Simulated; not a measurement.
BaZrB2O6: Ba-135 NMR of the central transition

Cell: a COD entry whose atoms were relaxed with PBE, the cell held.

Space group R-3c:H (No. 167); a = 5.1670, c = 33.9130 Å, γ = 120.00°.

| site | Wyckoff | site symmetry | x | y | z |
| --- | --- | --- | --- | --- | --- |
| Ba | 6a | 32 | 0.0000 | 0.0000 | 0.7500 |
| Zr | 6b | -3. | 0.0000 | 0.0000 | 0.0000 |
| B | 12c | 3. | 0.0000 | 0.0000 | 0.8692 |
| O | 36f | 1 | 0.2125 | 0.2991 | 0.1300 |

One atom of each set is listed; the run and its k-mesh use a cell of 20 atoms with edges of 11.69, 11.69, 11.69 Å.

Method: Kohn–Sham DFT, r2SCAN, plane waves and PAW, scalar-relativistic, 500 eV cutoff, Γ-centred 5×5×5 k-points, Fermi–Dirac smearing 0.02 eV.

Ba-135 has I = 3/2 and Q = 153.0 mb (Pyykkö 2018); at 28.2 T its Larmor frequency is ν₀ = 120.1 MHz (from the bare nuclear moment; shielding lowers the observed one by a per cent or two). Only the quadrupole interaction is simulated: positions count from each site's isotropic chemical shift, and J coupling is left out, as are shift anisotropy and dipolar coupling, which fast spinning averages.

Problem. What does the Ba-135 spectrum (fast magic-angle spinning) show for each site?

Solution. 

```
site          first shell  C_Q (MHz)     η  P_Q (MHz)  δ_QIS (ppm)  breadth (kHz)
  Ba  12 O at 2.76–3.31 Å       2.99  0.00       2.99        -15.5           3.98
```

δ_QIS = −(ν_Q²/30ν₀²)[I(I+1) − 3/4](1 + η²/3) × 10⁶ ppm with ν_Q = 3|C_Q|/[2I(2I−1)]; it falls as 1/B₀² in ppm, and the breadth as 1/B₀ in kHz.

An axis of threefold or higher order runs through Ba, so V_zz lies along it and η is zero.

The largest force is 0.3 eV/Å, so the atoms aren't at the calculated equilibrium and relaxing them would move these values. Without spin–orbit coupling (the program notes it for Ba) the gradients can shift by some per cent, and by up to a factor of two, as the program warns.

Run time: the run behind this (20 atoms in its input) took 2.7 min on one thread of Arm Neoverse V1. Command: `dft run input.yaml --threads 1 --pin off --max-ram 3072MiB --backend cpu --events-out ev --progress --plain --runs-dir out`. The host was shared, and the program was a development build.
